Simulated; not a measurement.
ThN (WC-type structure)

Level of theory: DFT, r²SCAN, scalar-relativistic, no spin polarisation; plane waves to 500 eV with PAW datasets, Γ-centred 12×12×10 mesh, 0.05 eV Gaussian smearing. The datasets are the program's generated set soft_2.

```cif
data_structure
_symmetry_space_group_name_H-M 'P 1'
_symmetry_Int_Tables_number 1
_cell_length_a 3.4915
_cell_length_b 3.4915
_cell_length_c 3.2695
_cell_angle_alpha 90.000
_cell_angle_beta 90.000
_cell_angle_gamma 120.000
_cell_volume 34.52
loop_
_atom_site_label
_atom_site_type_symbol
_atom_site_fract_x
_atom_site_fract_y
_atom_site_fract_z
_atom_site_occupancy
Th1 Th 0.00000 0.00000 0.00000 1
N1 N 0.66667 0.33333 0.50000 1
```

This is a trial structure; measured cells of the compound in the Crystallography Open Database are in space group Fm-3m (rock salt).

The cell above was scaled in volume, and shape and atoms were relaxed at each volume within its symmetry. Energies are counted from the cell above.

```json
{"V (Å³/atom)": "16.568", "ΔE (meV/atom)": "14.64", "P from the stress (GPa)": "7.03"}
{"V (Å³/atom)": "16.913", "ΔE (meV/atom)": "3.56", "P from the stress (GPa)": "3.36"}
{"V (Å³/atom)": "17.258", "ΔE (meV/atom)": "0.00", "P from the stress (GPa)": "0.04"}
{"V (Å³/atom)": "17.604", "ΔE (meV/atom)": "3.26", "P from the stress (GPa)": "-2.99"}
{"V (Å³/atom)": "17.949", "ΔE (meV/atom)": "12.72", "P from the stress (GPa)": "-5.73"}
{"V (Å³/atom)": "18.467", "ΔE (meV/atom)": "37.24", "P from the stress (GPa)": "-9.36"}
```

Q: Do the energies and the pressures agree? Compare −ΔE/ΔV between neighbouring points (1 meV/Å³ = 0.1602 GPa) with the mean of their pressures.

A: 
| interval (Å³/atom) | −ΔE/ΔV (GPa) | mean P (GPa) |
| --- | --- | --- |
| 16.57 to 16.91 | 5.1 | 5.2 |
| 16.91 to 17.26 | 1.7 | 1.7 |
| 17.26 to 17.60 | -1.5 | -1.5 |
| 17.60 to 17.95 | -4.4 | -4.4 |
| 17.95 to 18.47 | -7.6 | -7.5 |
They differ by 0.05 GPa at most.

Q: What do the two routes give for V0, B0 and B0′?

A: A third-order Birch–Murnaghan fit of the energies: V0 = 17.26 Å³/atom, B0 = 158 GPa, B0′ = 3.9. A polynomial of P in ln V, with B = −dP/d ln V at P = 0: V0 = 17.26 Å³/atom, B0 = 158 GPa, B0′ = 3.8.

B0·V0 = 158.1 GPa × 17.26 Å³ = 17.04 eV/atom sets the scale: near the minimum ΔE ≈ ½ B0 V0 x², with x = V/V0 − 1, and a pressure of 1.6 GPa squeezes the volume by about 1 %. At the ends of the curve: x = −4.0 % predicts 13.7 meV/atom and the run gives 14.6; x = +7.0 % predicts 41.6 meV/atom and the run gives 37.2. The curve is steeper than the parabola on the compressed side and flatter on the expanded side: the bulk modulus rises with pressure.

For elements this heavy, spin–orbit coupling would shift levels and gaps; it isn't included here. The cell is a metal with an odd number of electrons, and spin polarisation wasn't tried.

Wall times with 2 atoms in the input, where recorded: r2SCAN single point, 17 s; r2SCAN fixed-volume relaxation (5 runs), 18 to 21 s each. They ran on 2 threads (processor not recorded). The times give a sense of scale, and aren't a controlled comparison. The program was a development build.
